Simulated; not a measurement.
These are results of DFT PBE, scalar-relativistic, plane waves, PAW, not measurements. Settings: cutoff 420 eV, Γ-centred meshes spaced at most about 0.3 Å⁻¹, and about 0.25 Å⁻¹ or finer for metals (2π included), Gaussian smearing. Spin is collinear in cells that carry moments; the others ran without spin or lost their moments.

These are static total energies at zero pressure.

Question: Which of these relaxed structures of Si₂F₃ is the lowest in energy?
1.
(no moments)
```cif
data_structure
_symmetry_space_group_name_H-M 'P-3m1'
_symmetry_Int_Tables_number 164
_cell_length_a 3.6449
_cell_length_b 3.6449
_cell_length_c 6.9651
_cell_angle_alpha 90.000
_cell_angle_beta 90.000
_cell_angle_gamma 120.000
_cell_volume 80.14
loop_
_atom_site_label
_atom_site_type_symbol
_atom_site_symmetry_multiplicity
_atom_site_Wyckoff_symbol
_atom_site_fract_x
_atom_site_fract_y
_atom_site_fract_z
_atom_site_occupancy
Si1 Si 2 d 0.66667 0.33333 0.80611 1
F1 F 2 d 0.66667 0.33333 0.30304 1
F2 F 1 a 0.00000 0.00000 0.00000 1
```

2.
(no moments)
```cif
data_structure
_symmetry_space_group_name_H-M 'R-3m:H'
_symmetry_Int_Tables_number 166
_cell_length_a 4.8549
_cell_length_b 4.8549
_cell_length_c 10.9711
_cell_angle_alpha 90.000
_cell_angle_beta 90.000
_cell_angle_gamma 120.000
_cell_volume 223.94
loop_
_atom_site_label
_atom_site_type_symbol
_atom_site_symmetry_multiplicity
_atom_site_Wyckoff_symbol
_atom_site_fract_x
_atom_site_fract_y
_atom_site_fract_z
_atom_site_occupancy
Si1 Si 6 c 0.33333 0.66667 0.38753 1
F1 F 9 d 0.33333 0.16667 0.16667 1
```

3.
(parallel moments up to 0.6 μB)
```cif
data_structure
_symmetry_space_group_name_H-M 'Pm-3m'
_symmetry_Int_Tables_number 221
_cell_length_a 4.2460
_cell_length_b 4.2460
_cell_length_c 4.2460
_cell_angle_alpha 90.000
_cell_angle_beta 90.000
_cell_angle_gamma 90.000
_cell_volume 76.55
loop_
_atom_site_label
_atom_site_type_symbol
_atom_site_symmetry_multiplicity
_atom_site_Wyckoff_symbol
_atom_site_fract_x
_atom_site_fract_y
_atom_site_fract_z
_atom_site_occupancy
Si1 Si 1 b 0.50000 0.50000 0.50000 1
Si2 Si 1 a 0.00000 0.00000 0.00000 1
F1 F 3 c 0.00000 0.50000 0.50000 1
```

4.
(no moments)
```cif
data_structure
_symmetry_space_group_name_H-M 'R32:H'
_symmetry_Int_Tables_number 155
_cell_length_a 7.8175
_cell_length_b 7.8175
_cell_length_c 6.0849
_cell_angle_alpha 90.000
_cell_angle_beta 90.000
_cell_angle_gamma 120.000
_cell_volume 322.05
loop_
_atom_site_label
_atom_site_type_symbol
_atom_site_symmetry_multiplicity
_atom_site_Wyckoff_symbol
_atom_site_fract_x
_atom_site_fract_y
_atom_site_fract_z
_atom_site_occupancy
Si1 Si 6 c 0.00000 0.00000 0.22446 1
F1 F 9 d 0.83929 0.33333 0.33333 1
```

Answer: 2. The next of these, cell 4, lies 254 meV/atom higher. Forms: cell 2 R-3m; cell 4 R32; cell 1 P-3m1; cell 3 Pm-3m. Counting F atoms around Si (those within 1.25 times the shortest such distance or 1.15 times the sum of covalent radii, 1.27 where that leaves under three; a plus sign parts nearer from farther groups; the shortest distance is added where it exceeds 1.18 times the sum of covalent radii; a slash parts the counts of unlike sites): cell 2 has Si 3; cell 4 has Si 3; cell 1 has Si 3+3 from 2.2 Å; cell 3 has Si 6 from 2.1 Å/12 from 3.0 Å. All come from invented guesses.

No dispersion correction is applied, so the spacing and binding between layers, chains or molecules are poorly described (R-3m, R32, P-3m1), and this can change margins and order among such cells. In R-3m, R32, P-3m1 an odd number of electrons in the primitive cell allows no gap without spin; a larger cell or a magnetic state could open one. A magnetic state wasn't ruled out in cells without spin, among them R-3m, R32, P-3m1. Another magnetic order may lie lower. Cells relaxed within their symmetry can be saddle points. Some types were kept out of the candidates beforehand, so the set may lack a known form.
